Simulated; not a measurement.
These are results of an electronic-structure code, DFT PBE, scalar-relativistic, plane waves, PAW, not measurements. Settings: cutoff 420 eV, Γ-centred meshes spaced at most about 0.3 Å⁻¹, and about 0.25 Å⁻¹ or finer for metals (2π included), Gaussian smearing. Spin is collinear in cells that carry moments; the others ran without spin or lost their moments.

Each guess is relaxed in cell and atoms at zero pressure, on a coarse mesh first where it starts far from rest and then on a converged one. The steps can't lower the symmetry of the start, but it can rise. Energies are static (0 K, no zero-point motion).

Two unrelaxed guesses for TiBe2Sb2:

A.

Space group P-3m1 (No. 164). a = 4.135 Å, b = 4.135 Å, c = 6.587 Å, α = 90.00°, β = 90.00°, γ = 120.00°
| atom | site | symmetry | x | y | z |
| --- | --- | --- | --- | --- | --- |
| Ti | 1a | -3m. | 0.0000 | 0.0000 | 0.0000 |
| Be | 2d | 3m. | 0.3333 | 0.6667 | 0.6420 |
| Sb | 2d | 3m. | 0.3333 | 0.6667 | 0.2573 |

B.

Space group Ccce:1 (No. 68). a = 5.747 Å, b = 10.480 Å, c = 5.963 Å, α = 90.00°, β = 90.00°, γ = 90.00°
| atom | site | symmetry | x | y | z |
| --- | --- | --- | --- | --- | --- |
| Ti | 4a | 222 | 0.0000 | 0.0000 | 0.0000 |
| Be | 8h | ..2 | 0.2500 | 0.7500 | 0.2606 |
| Sb | 8f | .2. | 0.5000 | 0.8668 | 0.0000 |

Problem. Do they relax into the same structure? If not, which is lower?

Solution. No. A ends lower, by 274 meV/atom. A: P-3m1 at 19.5 Å³/atom → P-3m1 at 20.2 Å³/atom; B: Ccce at 18.0 Å³/atom → Fmmm at 18.4 Å³/atom. Counting Sb atoms around Be and Ti (those within 1.25 times the shortest such distance or 1.15 times the sum of covalent radii; a plus sign parts nearer from farther groups), the end of A has Ti 6, Be 3 and the end of B has Ti 4+4, Be 4. End of A. Conventional cell: a = 3.944 Å, c = 7.491 Å. Ti has 6 Be at 2.53 Å and 6 Sb at 3.04 Å; Be is surrounded by 3 Sb at 2.45 Å, 3 Ti at 2.53 Å, 1 Sb at 3.11 Å and 3 Be at 3.17 Å; Sb is surrounded by 3 Be at 2.45 Å, 3 Ti at 3.04 Å and 1 Be at 3.11 Å. End of B. Conventional cell: a = 4.561 Å, b = 5.821 Å, c = 13.857 Å. Be has 2 Be at 2.28 Å, 4 Sb at 2.54 Å and 2 Be at 2.91 Å; around Ti lie 4 Sb at 2.86 Å and 4 Sb at 3.38 Å; Sb is surrounded by 4 Be at 2.54 Å and 2 Ti at 2.86 Å.

Ends held by symmetry can be saddle points. No dispersion correction is applied, so the spacing and binding between layers, chains or molecules are poorly described (P-3m1), and this can change margins and order among such cells. Spin–orbit coupling, which can matter for Sb, is left out. The magnetic state reached may not be the lowest. Some structure types and database cells were kept out of the candidates from the start, so a known form may be missing.
